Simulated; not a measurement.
input.yaml

```yaml
crystal:
  lattice:
    - [14.0, 0.0, 0.0]
    - [0.0, 14.4, 0.0]
    - [0.0, 0.0, 14.8]
  atoms:
    - { symbol: Ni, position: [0.5, 0.5, 0.5], spin: 0.01 }
  symmetry: { detect: false, time_reversal: true }
hamiltonian:
  xc: blyp
  pseudopotentials:
    kind: paw
    paw:
      Ni: "pseudopotentials/Ni.paw"
basis:
  ecutwfc: 420
  fft_grid_basis: typed
kpoints:
  mp_grid: { grid: [1, 1, 1], shift: [0, 0, 0] }
magnetization:
  spin_polarized: true
scf:
  occupations: { method: fermi_dirac, width: 0.01 }
```

and its output:

```
Engine: dft, aarch64-unknown-linux-gnu
Pseudopotentials: kind: paw
Pseudopotential: Ni, paw, valence charge 18, recommended cutoff 420 eV (normal) 
Functional definition: BLYP
  parameter beta = 0.0042
  parameter a = 0.04918
  parameter b = 0.132
  parameter c = 0.2533
  parameter d = 0.349
  exchange = b88_x(beta = beta)
  correlation = lyp_c(a = a, b = b, c = c, d = d)
Crystal: 1 atoms, lattice volume = 2983.680 Å³
Basis set: ecut = 420 eV, 58327 PW (Γ), exchange–correlation on 192×200×200 points (8 copies of the dense FFT grid, shifted against one another)
Bands: 14, of which v1, the nominal top of the filled ones, is band 9 counted from 1 (8 counted from 0)
Symmetry: 1 space group operations
k-points: 1
Non-local potential: Ni, projectors of the file, l = 0: 3, l = 1: 2, l = 2: 3, l = 3: 1
PAW form: soft (Blöchl's): semilocal exchange-correlation on the pseudo side does not see the compensation charge
PAW frozen core: Ni, regenerated for the run's functional, and the local potential with it (the file was generated under x = pbe(κ = 0.804, μ = 0.2195149727645171), c = pbe(β = 0.06672455060314922))
PAW one-centre angular grid: Ni, 590 points (default); XC on 64 Gauss nodes
Initial density: superposition of atomic densities (neutral atoms: chi_scale 0, normalization atom)
Starting moments: Σ|m| = 0.01 μB on 1 of 1 site
Initial wavefunctions: pseudopotential atomic-orbital guess
Functional: x = b88, c = lyp
SCF iter   1: F=—  HF=-5843.092464 eV  |F-HF|=—  |Δ(HF+E_count)|=         —  Δρ=1.70e-2 (↑1.70e-2 ↓4.33e-3)  dr2=3.65e0  dr2_m=3.04e0  M=1.256 μB ∫|m|=1.261 μB  β_m=0.30  ethr=3.10e-3  ⟨swp⟩=8.0  Hψ=212  notcnv=0
Mixer restart at iter 1: flushing history
spin=Collinear: Resta preconditioning applied to the charge; magnetization (m = ρ↑ − ρ↓) channel mixes plain (no charge-response kernel on spin).
SCF iter   2: F=—  HF=-5844.480658 eV  |F-HF|=—  |Δ(HF+E_count)|=         —  Δρ=1.56e-2 (↑7.54e-3 ↓1.56e-2)  dr2=1.20e0  dr2_m=3.61e0  M=1.999 μB ∫|m|=2.005 μB  β_m=0.30  ethr=3.10e-3  ⟨swp⟩=5.0  Hψ=96  notcnv=0
Mixer restart at iter 2: flushing history
...
SCF iter  12: F=-5844.386173 eV  HF=-5844.386174 eV  |F-HF|=7.81e-7  |Δ(HF+E_count)|=   2.48e-6  Δρ=1.07e-5 (↑1.90e-6 ↓1.07e-5)  dr2=2.06e-6  dr2_m=7.91e-7  M=2.000 μB ∫|m|=2.063 μB  β_m=0.96  ethr=1.18e-7  ⟨swp⟩=2.5  Hψ=46  notcnv=0
SCF iter  13: F=-5844.386171 eV  HF=-5844.386169 eV  |F-HF|=1.59e-6  |Δ(HF+E_count)|=   4.39e-6  Δρ=1.60e-5 (↑1.14e-6 ↓1.60e-5)  dr2=1.28e-6  dr2_m=1.74e-6  M=2.000 μB ∫|m|=2.063 μB  β_m=0.96  ethr=1.15e-8  ⟨swp⟩=2.5  Hψ=48  notcnv=0
SCF iter  14: F=-5844.386172 eV  HF=-5844.386172 eV  |F-HF|=2.35e-7  |Δ(HF+E_count)|=   2.76e-6  Δρ=1.21e-5 (↑1.02e-6 ↓1.21e-5)  dr2=1.42e-6  dr2_m=9.39e-7  M=2.000 μB ∫|m|=2.063 μB  β_m=0.69  ethr=7.09e-9  ⟨swp⟩=3.0  Hψ=55  notcnv=0
SCF iter  15: F=-5844.386174 eV  HF=-5844.386174 eV  |F-HF|=1.28e-7  |Δ(HF+E_count)|=   2.29e-6  Δρ=4.59e-6 (↑7.30e-8 ↓4.59e-6)  dr2=1.24e-7  dr2_m=1.44e-7  M=2.000 μB ∫|m|=2.063 μB  β_m=0.75  ethr=7.09e-9  ⟨swp⟩=2.0  Hψ=46  notcnv=0
SCF iter  16: F=-5844.386175 eV  HF=-5844.386175 eV  |F-HF|=3.21e-9  |Δ(HF+E_count)|=   4.63e-7  Δρ=8.03e-7 (↑9.23e-8 ↓8.03e-7)  dr2=6.13e-9  dr2_m=4.41e-9  M=2.000 μB ∫|m|=2.063 μB  β_m=0.88  ethr=6.91e-10  ⟨swp⟩=2.5  Hψ=47  notcnv=0
SCF iter  17: F=-5844.386175 eV  HF=-5844.386175 eV  |F-HF|=3.39e-9  |Δ(HF+E_count)|=   6.69e-9  Δρ=6.97e-7 (↑5.69e-8 ↓6.97e-7)  dr2=4.07e-9  dr2_m=3.48e-9  M=2.000 μB ∫|m|=2.063 μB  β_m=0.94  ethr=3.40e-11  ⟨swp⟩=2.5  Hψ=49  notcnv=0
SCF iter  18: F=-5844.386175 eV  HF=-5844.386175 eV  |F-HF|=1.47e-9  |Δ(HF+E_count)|=   2.70e-8  Δρ=5.43e-7 (↑1.25e-7 ↓5.43e-7)  dr2=4.31e-9  dr2_m=1.85e-9  M=2.000 μB ∫|m|=2.063 μB  β_m=0.97  ethr=2.26e-11  ⟨swp⟩=2.5  Hψ=53  notcnv=0
SCF iter  19: F=-5844.386175 eV  HF=-5844.386175 eV  |F-HF|=2.32e-8  |Δ(HF+E_count)|=   2.15e-8  Δρ=1.80e-6 (↑8.78e-8 ↓1.80e-6)  dr2=4.38e-8  dr2_m=2.13e-8  M=2.000 μB ∫|m|=2.063 μB  β_m=0.89  ethr=2.26e-11  ⟨swp⟩=1.0  Hψ=93  notcnv=0
SCF iter  20: F=-5844.386175 eV  HF=-5844.386175 eV  |F-HF|=5.11e-10  |Δ(HF+E_count)|=  4.46e-10  Δρ=5.39e-7 (↑3.37e-8 ↓5.39e-7)  dr2=2.66e-9  dr2_m=2.00e-9  M=2.000 μB ∫|m|=2.063 μB  ethr=2.26e-11  ⟨swp⟩=3.0  Hψ=66  notcnv=0
SCF 2 converged in 20 iterations: F = -5844.386175 eV  dr2 = 2.66e-9
iteration 20: the least curvature of the free energy that was read at this close is 0.001 (0.081 in the run's own bands): near zero (its residual is 0.005), and the free energy falls along no way that was tried (none was if the reading's last walks met no value under 0.05)
at 2 of the mixer's solves, the last at iteration 8, and at 3 in the SCFs whose states led to this one, it left a direction of its history that read negative out of its fit and stepped the other way along it
The result is that of the SCF that stage 1 started: 0.024 eV lower in free energy than the state whose close was followed first; 39 iterations were spent on what was left
SCF converged after 20 iterations
Magnetization: 2.0000 μB (10.0000 up, 8.0000 down)
Absolute magnetization: 2.0627 μB (∫|ρ↑−ρ↓|, with the PAW one-centre terms)
Spin contamination: 0.0015 ħ² per cell (⟨S²⟩ above its minimum at these occupations)
Per-site moments (μB) at R_I (Å): [(1.999992769888263, 5.775)]
Free energy (F): -5844.386175 eV
Harris-Foulkes:  -5844.386175 eV  (|F-HF|=5.11e-10)
Internal energy: -5844.382271 eV  (E = F + TS)
E sigma→0 (E₀):  -5844.384223 eV
Entropy (-TS):   -0.003903 eV (-3.903 meV/atom)
Fermi energy:    -4.457839 eV
--- Per-component energies (eV) ---
  E_band       = -675.477328
  E_kinetic    = 277.537921
  E_local      = -8198.401915  (includes V_loc(G=0)·N_el)
  E_nonlocal   = 641.763093
  E_hartree    = 3620.623389
  E_xc         = -77.785370
  E_vxc        = -99.287691  (∫ρ·V_xc dr)
  E_paw        = -1648.735167  (= ΣΔE_a)
  E_vpaw       = -538.334379  (= ΣTr[D̂ρ^β])
  E_aug_tail   = 0.000458  (compensation charges beyond the density's cutoff)
  E_ewald      = -459.388518
  E_core_change = 0.003837  (= ΣΔE_core)
  E_smearing   = -0.003903  (= −TS)
  E_closure    = 0.000000  (closes the sum)
  Σ components = -5844.386175   (vs F -5844.386175, Δ=0.00e0)
--- Band table (eV) ---
  k-point 0 ↑: bands = ["-107.7567", "-68.6308", "-68.6308", "-67.4775", "-7.2056", "-6.2329", "-6.1798", "-5.8864", "-5.8863", "-4.9807", "-0.9571", "-0.8615", "-0.8600", "-0.0573"]
  k-point 0 ↓: bands = ["-106.2165", "-66.8479", "-66.8478", "-66.5411", "-5.5705", "-5.0507", "-5.0507", "-4.4875", "-4.4282", "-4.2911", "-0.6416", "-0.6393", "-0.4598", "-0.0230"]
```

Time and hardware: the run behind this needed 3.7 min of wall time on 2 threads (processor not recorded). The program was a development build.
